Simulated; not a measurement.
# ZnBr2: rattling a relaxed structure

The structure comes from a generated guess, relaxed at this level; another structure or a mixture of phases may lie lower.

All numbers below come from an electronic-structure code, DFT PBE, scalar-relativistic, plane waves, PAW. Plane waves to 420 eV, a k mesh through Γ of 4×4×4 on the computed 12-atom cell and Gaussian smearing (0.02 eV); no spin polarisation.

The cell below (12 atoms, space group P4_122 (No. 91)) is relaxed within its symmetry.

```
Zn Br
1.0
     8.73293    0.00000    0.00000
     0.00000    8.73293    0.00000
     0.00000    0.00000    6.88259
Zn Br
4 8
Direct
  0.35320 0.00000 0.75000
  0.64680 0.00000 0.25000
  0.00000 0.35320 0.00000
  0.00000 0.64680 0.50000
  0.50000 0.13463 0.50000
  0.50000 0.86537 0.00000
  0.23283 0.23283 0.87500
  0.23283 0.76717 0.62500
  0.76717 0.23283 0.12500
  0.76717 0.76717 0.37500
  0.86537 0.50000 0.75000
  0.13463 0.50000 0.25000
```

For the test it was strained at random (σ = 1.5 % a component), the atoms were moved at random (σ = 0.15 Å), and all was relaxed again on a coarse 2×2×2 mesh (in the run’s order of axes) with 0.10 eV smearing, with no symmetry imposed.

Task: Is the structure stable against such a distortion?

Result: It doesn't return. The energy falls by 65 meV/atom on that mesh, the volume changes by -22.9 %, and the end has space group P2_1 (No. 4) at a loose tolerance. Relaxed again on a 4×4×4 mesh with 0.02 eV smearing, the new structure lies 66 meV/atom below the first (mesh in the axes of the run's cell; the cell below is made exact in the group named). Space group P2_1 (No. 4), monoclinic, a = 7.847 Å, b = 6.616 Å, c = 7.887 Å, β = 98.8°. Zn on its first site is surrounded by 4 Br at 2.44–2.46 Å; Zn on its second site has 4 Br at 2.43–2.48 Å; Br on its first site has 2 Zn at 2.44–2.45 Å; around Br on its second site lie 2 Zn at 2.45 Å; 2 more sites not described.

```cif
data_structure
_symmetry_space_group_name_H-M 'P 1'
_symmetry_Int_Tables_number 1
_cell_length_a 7.8472
_cell_length_b 6.6156
_cell_length_c 7.8874
_cell_angle_alpha 90.000
_cell_angle_beta 98.787
_cell_angle_gamma 90.000
_cell_volume 404.66
loop_
_atom_site_label
_atom_site_type_symbol
_atom_site_fract_x
_atom_site_fract_y
_atom_site_fract_z
_atom_site_occupancy
Zn1 Zn 0.95730 0.22418 0.65220 1
Zn2 Zn 0.04270 0.72418 0.34780 1
Zn3 Zn 0.35890 0.02207 0.05325 1
Zn4 Zn 0.64110 0.52207 0.94675 1
Br1 Br 0.11553 0.37694 0.44185 1
Br2 Br 0.88447 0.87694 0.55815 1
Br3 Br 0.11908 0.24635 0.94277 1
Br4 Br 0.67275 0.37129 0.66747 1
Br5 Br 0.32725 0.87129 0.33253 1
Br6 Br 0.88092 0.74635 0.05723 1
Br7 Br 0.59957 0.25891 0.15078 1
Br8 Br 0.40043 0.75891 0.84922 1
```

Wall time of the runs with 12 atoms in the input, where recorded: PBE single point, 1.1 s; PBE cell relaxation (3 runs), 9.6 to 37 s each. They ran on 4 threads of AMD EPYC 9R45 (Zen 5). Launch command: `dft run input.yaml --threads 4 --pin off --max-ram 8192MiB --backend cpu --events-out ev --progress --plain --runs-dir out`. The times give a sense of scale, and aren't a controlled comparison. The hosts were shared, and the program was a development build.
